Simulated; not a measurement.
**AlGa2N2: competing structures**

The calculation used DFT PBE, scalar-relativistic, plane waves, PAW. Settings: cutoff 420 eV, Γ-centred meshes spaced at most about 0.3 Å⁻¹, and about 0.25 Å⁻¹ or finer for metals (2π included), Gaussian smearing. No spin polarisation.

The zero of energy is the elements' standard structures at the same level (N₂ as a molecule); no fitted shifts are applied.

All energies are static (0 K, no zero-point motion). The comparison covers the computed candidates alone. For metals, differences of a few meV/atom aren't resolved. No dispersion correction is applied, so the spacing and binding between layers, chains or molecules are poorly described (R-3m, P-3m1, P6/mmm), and this can change margins and order among such cells. In R-3m, P-3m1, I4/mmm at 15.9 Å³/atom, I4/mmm at 12.8 Å³/atom, P4/mmm at 16.6 Å³/atom and others an odd number of electrons in the primitive cell allows no gap without spin; a larger cell or a magnetic state could open one.

Invented guesses were relaxed alike, and ends that match in structure were merged. ΔE counts from the first row. Coordination counts N atoms around Al and Ga (those within 1.25 times the shortest such distance or 1.15 times the sum of covalent radii, 1.27 where that leaves under three; the shortest distance is added where it exceeds 1.18 times the sum of covalent radii). The ends were matched against large subsets of the Crystallography Open Database and the Materials Project, so a missing match doesn't prove that a structure is unreported.

| # | reached from | type and space group | atoms | Å³/atom | coordination | ΔE (meV/atom) | gap on mesh (eV) | in databases |
| --- | --- | --- | --- | --- | --- | --- | --- | --- |
| 1 | random cell | R-3m (No. 166) | 5 | 13.2 | Al 2, Ga 3 | 0 | 0.00 | no match |
| 2 | CaZn2N2 type (P-3m1) | P-3m1 (No. 164) | 5 | 15.9 | Al 6 from 3.6 Å, Ga 3 | 86 | 0.00 | no match |
| 3 | LiCu2P2 type (I4/mmm) | I4/mmm (No. 139) | 5 | 15.9 | Al 2, Ga 4 | 327 | 0.00 | no match |
| 4 | Dy2SbO2 type (I4/mmm) | I4/mmm (No. 139) | 5 | 12.8 | Al 8 from 2.9 Å, Ga 4 | 551 | 0.00 | no match |
| 5 | random cell | P4/mmm (No. 123) | 5 | 16.6 | Al 8 from 4.1 Å, Ga 4 | 959 | 0.00 | no match |
| 6 | random cell | P6/mmm (No. 191) | 5 | 19.8 | Al 12 from 3.7 Å, Ga 2 | 1077 | 0.00 | no match |
| 7 | LaMg2Si2 type (P4/mmm) | P4/mmm (No. 123) | 5 | 13.4 | Al 8 from 3.1 Å, Ga 4 | 1084 | 0.00 | no match |

The lowest: Space group R-3m (No. 166), trigonal, a = 3.320 Å, c = 20.793 Å. Al has 2 N at 2.17 Å; Ga is surrounded by 3 N at 1.92 Å; N is surrounded by 3 Ga at 1.92 Å and 1 Al at 2.17 Å. Its energy over the elements is +0.03 eV/atom. The formation energy is too near zero to say whether this cell lies below the elements. An observed structure of this formula, if there is one, may be missing.

```
CELL_PARAMETERS angstrom
1.66006 0.95844 6.93101
-1.66006 0.95844 6.93101
0.00000 -1.91688 6.93101
ATOMIC_POSITIONS crystal
Al 0.50000 0.50000 0.50000
Ga 0.26721 0.26721 0.26721
Ga 0.73279 0.73279 0.73279
N 0.39557 0.39557 0.39557
N 0.60443 0.60443 0.60443
```

The second: Space group P-3m1 (No. 164), trigonal, a = 3.244 Å, c = 8.707 Å. Around Al lie 6 Al at 3.24 Å, 6 Ga at 3.60 Å and 6 N at 3.61 Å; Ga has 3 N at 1.87 Å, 1 N at 2.55 Å, 9 Ga at 3.18–3.24 Å and 3 Al at 3.60 Å; N is surrounded by 3 Ga at 1.87 Å, 1 Ga at 2.55 Å, 9 N at 3.16–3.24 Å and 3 Al at 3.61 Å. Counting N atoms around Al and Ga, the first has Al 2, Ga 3 and the second has Al 6 from 3.6 Å, Ga 3. Cells relaxed within their symmetry can be saddle points.

```cif
data_structure
_symmetry_space_group_name_H-M 'P-3m1'
_symmetry_Int_Tables_number 164
_cell_length_a 3.2435
_cell_length_b 3.2435
_cell_length_c 8.7071
_cell_angle_alpha 90.000
_cell_angle_beta 90.000
_cell_angle_gamma 120.000
_cell_volume 79.33
loop_
_atom_site_label
_atom_site_type_symbol
_atom_site_symmetry_multiplicity
_atom_site_Wyckoff_symbol
_atom_site_fract_x
_atom_site_fract_y
_atom_site_fract_z
_atom_site_occupancy
Al1 Al 1 b 0.00000 0.00000 0.50000 1
Ga1 Ga 2 d 0.66667 0.33333 0.14739 1
N1 N 2 d 0.66667 0.33333 0.85416 1
```

Some structure types and database cells were kept out of the candidates from the start, so a known form may be missing.
